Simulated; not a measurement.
Is this LiTlF4 structure stable?

The structure comes from a generated guess, relaxed at this level; another structure or a mixture of phases may lie lower.

Level of theory: DFT PBE, scalar-relativistic, plane waves, PAW. Cutoff 420 eV, Γ-centred 8×4×6 mesh (12-atom cell), Gaussian smearing of 0.02 eV, no spin polarisation.

```cif
data_structure
_symmetry_space_group_name_H-M 'P 1'
_symmetry_Int_Tables_number 1
_cell_length_a 3.7813
_cell_length_b 7.7546
_cell_length_c 5.5712
_cell_angle_alpha 90.000
_cell_angle_beta 108.692
_cell_angle_gamma 90.000
_cell_volume 154.75
loop_
_atom_site_label
_atom_site_type_symbol
_atom_site_fract_x
_atom_site_fract_y
_atom_site_fract_z
_atom_site_occupancy
Li1 Li 0.19362 0.75000 0.90412 1
Li2 Li 0.80638 0.25000 0.09588 1
Tl1 Tl 0.50000 0.50000 0.50000 1
Tl2 Tl 0.50000 0.00000 0.50000 1
F1 F 0.87959 0.48184 0.25441 1
F2 F 0.87959 0.01816 0.25441 1
F3 F 0.62631 0.75000 0.75730 1
F4 F 0.61931 0.25000 0.73764 1
F5 F 0.12041 0.51816 0.74559 1
F6 F 0.12041 0.98184 0.74559 1
F7 F 0.38069 0.75000 0.26236 1
F8 F 0.37369 0.25000 0.24270 1
```

The zero of energy is the elements' standard structures at the same level (F₂ as a molecule); no fitted shifts are applied.

Q: These tests were run: energy against the elements; phonons on a 2×1×1 q mesh; elastic tensor. What do they show?

A:

```tsv
test	result
energy against the elements	−2.149 eV/atom
phonons on a 2×1×1 q mesh	imaginary modes down to 16i cm⁻¹
elastic tensor	least eigenvalue 2 GPa
```

It fails one test: phonons on a 2×1×1 q mesh. So it isn't even a local minimum.

Spin–orbit coupling, which can matter for Tl, is left out. The run for the phonons used an 8×4×6 k mesh. The run for the elastic tensor used an 8×4×6 k mesh.

Wall time of the runs, where recorded: PBE single point (12 atoms), 7.3 s; PBE cell relaxation (12 atoms), 5.4 min; PBE elastic-constant run (12 atoms), 28 min; PBE phonon run, 30 min. They ran on 4 threads of Arm Neoverse N1. Launch command: `dft run input.yaml --threads 4 --pin off --max-ram 8192MiB --backend cpu --events-out ev --progress --plain --runs-dir out`. Each time covers all that its run computed. The hosts were shared, so the times are rough. The program was a development build.
